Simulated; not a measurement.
Method: DFT PBE, scalar-relativistic, plane waves, PAW. All cells share a 420 eV cutoff and Γ-centred k meshes spaced at most about 0.3 Å⁻¹ (about 0.25 or finer for metals, 2π included). No spin polarisation.

These are static total energies at zero pressure.

Two relaxed structures of Al5As:

A.

```yaml
crystal:
  lattice:
    - [4.25687, -2.54144, 0.00000]
    - [4.25687, 2.54144, 0.00000]
    - [-2.33108, 0.00000, 4.76416]
  atoms:
    - { symbol: Al, position: [0.98146, 0.34222, 0.49129] }
    - { symbol: Al, position: [0.31512, 0.68488, 0.50000] }
    - { symbol: Al, position: [0.65778, 0.01854, 0.50871] }
    - { symbol: Al, position: [0.84265, 0.81610, 0.99616] }
    - { symbol: Al, position: [0.18390, 0.15735, 0.00384] }
    - { symbol: As, position: [0.51909, 0.48091, 0.00000] }
```

B.

```yaml
crystal:
  lattice:
    - [4.69902, 0.00000, 0.00000]
    - [-2.34951, 4.06947, 0.00000]
    - [0.00000, 0.00000, 5.60423]
  atoms:
    - { symbol: Al, position: [0.33333, 0.66667, 0.25157] }
    - { symbol: Al, position: [0.33333, 0.66667, 0.74843] }
    - { symbol: Al, position: [0.66667, 0.33333, 0.74843] }
    - { symbol: Al, position: [0.66667, 0.33333, 0.25157] }
    - { symbol: Al, position: [0.00000, 0.00000, 0.50000] }
    - { symbol: As, position: [0.00000, 0.00000, 0.00000] }
```

**Question.** Which would you expect to be lower, and how large is the difference?

**Answer.** A is lower, by 117 meV/atom. A has Al and As ordered on hcp sites, space group C2 (No. 5), 17.2 Å³/atom and no gap on its mesh; B has space group P6/mmm (No. 191), 17.9 Å³/atom and no gap. Counting Al atoms around As (those within 1.25 times the shortest such distance or 1.15 times the sum of covalent radii, 1.27 where that leaves under three; a plus sign parts nearer from farther groups), A has As 12 and B has As 2+12. The denser one is the lower, and pressure would at first widen the difference. Even the lower one lies +0.08 eV/atom against the reference forms of the elements (uncorrected), so neither is stable at this level. Both come from invented guesses. The lowest form computed isn't among them: it has space group Pmm2 (No. 25), 19.3 Å³/atom and lies 106 meV/atom below the best shown.

Cells relaxed within their symmetry can be saddle points. Some types were kept out of the candidates beforehand, so the set may lack a known form.
